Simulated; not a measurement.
System: H5PbCI3N2, a cell derived from the structure in space group 25 by a strain and random displacements, 12 atoms in the cell.

```
CELL_PARAMETERS angstrom
0.07393 -0.04402 6.34621
6.45584 0.10596 0.07551
0.10619 6.45704 -0.04507
ATOMIC_POSITIONS crystal
H 0.50052 0.51052 0.16602
H 0.49540 0.50020 0.76013
H 0.93079 0.49286 0.96291
H 0.75380 0.50257 0.65372
H 0.75057 0.50004 0.27082
Pb 0.20938 0.00466 0.46143
C 0.75826 0.50097 0.96095
I 0.21422 0.00745 0.96310
I 0.70195 0.00286 0.46212
I 0.15675 0.49774 0.47069
N 0.65875 0.50358 0.78399
N 0.65969 0.50515 0.15144
```

The calculation used PBE, plane waves, PAW datasets (generated soft set 1).

Cutoff 420 eV; k-mesh 2×2×2 Γ-centred; Fermi–Dirac smearing of 0.15 eV; no spin polarisation; no spin–orbit coupling.

As given, the pressure is 0.92 GPa.

| atom | Fx (eV/Å) | Fy (eV/Å) | Fz (eV/Å) |
| --- | --- | --- | --- |
| H1 | 0.003 | 0.023 | -0.067 |
| H2 | 0.085 | 0.229 | 0.866 |
| H3 | 0.074 | 0.028 | -0.165 |
| H4 | -0.019 | 0.560 | -0.545 |
| H5 | -0.038 | 2.547 | 1.754 |
| Pb6 | -0.011 | -0.049 | 0.136 |
| C7 | 0.039 | 3.175 | -1.639 |
| I8 | 0.015 | 0.018 | 0.024 |
| I9 | -0.002 | 0.035 | -0.063 |
| I10 | 0.011 | 0.058 | -0.135 |
| N11 | -0.104 | -1.175 | -0.116 |
| N12 | -0.053 | -5.451 | -0.050 |

Q: The cell is scaled to 98 % of its volume at fixed fractional coordinates. What happens?

A: The pressure rises by 0.99 GPa to 1.91 GPa, a clamped-ion bulk modulus of about 49 GPa at this volume, and the free energy changes by +3.9 meV/atom.

| atom | Fx (eV/Å) | Fy (eV/Å) | Fz (eV/Å) |
| --- | --- | --- | --- |
| H1 | 0.011 | 0.059 | -0.361 |
| H2 | 0.078 | 0.191 | 0.618 |
| H3 | 0.067 | 0.031 | 0.088 |
| H4 | -0.023 | 0.339 | -0.410 |
| H5 | -0.042 | 2.877 | 1.975 |
| Pb6 | -0.026 | -0.049 | 0.135 |
| C7 | 0.044 | 3.350 | -1.476 |
| I8 | 0.016 | 0.014 | 0.027 |
| I9 | -0.001 | 0.037 | -0.048 |
| I10 | 0.022 | 0.059 | -0.149 |
| N11 | -0.101 | -1.432 | -0.263 |
| N12 | -0.045 | -5.476 | -0.136 |

The stress includes the program's correction for the finite plane-wave basis.

The k-mesh is modest, so these values aren't fully converged in k. Spin–orbit coupling is left out, which matters for 6p elements such as Tl, Pb and Bi.
